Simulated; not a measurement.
Structures of CsGe3: which is lowest?

Plane-wave DFT with scalar-relativistic PAW potentials, cutoff 420 eV, Γ-centred meshes chosen by cell and gap, Gaussian smearing with energies taken to zero width. Every cell was relaxed (cell and atoms) in a run of its own, within the symmetry of its start. Functional: PBE.

Relaxed structures (starts from databases or built by putting these elements on another compound's sites):
A. Pm-3n, 8 atoms in the computed cell, a = 6.079 Å; sites (symmetry × multiplicity) Cs m-3. × 2, Ge -4m.2 × 6; start: built
B. Fm-3m, 4 atoms in the computed cell, a = 7.497 Å; sites (symmetry × multiplicity) Cs m-3m × 4, Ge -43m × 8 + m-3m × 4; start: built

Problem. Rank them by energy. Could pressure change the order?

Solution.
```csv
structure,group,E − E(lowest) (meV/atom),V (Å³/atom),gap on mesh (eV)
B,Fm-3m,0.0,26.33,0.00
A,Pm-3n,188,28.07,0.00
```

B is lowest, 188 meV/atom under A. The lowest is also the densest of these, so pressure wouldn't bring one of the others in at first order. Other structures may lie lower than all of these, and vibrations aren't counted.

Spin-orbit coupling is left out, which matters for the bands of heavy elements.

Cost: of two timed runs behind this (PBE cell relaxation; inputs of 4 to 8 atoms), the shorter took 50 s of wall time and the longer 60 s, on one thread of Intel Xeon Platinum 8259CL (Skylake/Cascade Lake). The hosts were shared, so the times are rough. The program was a development build.
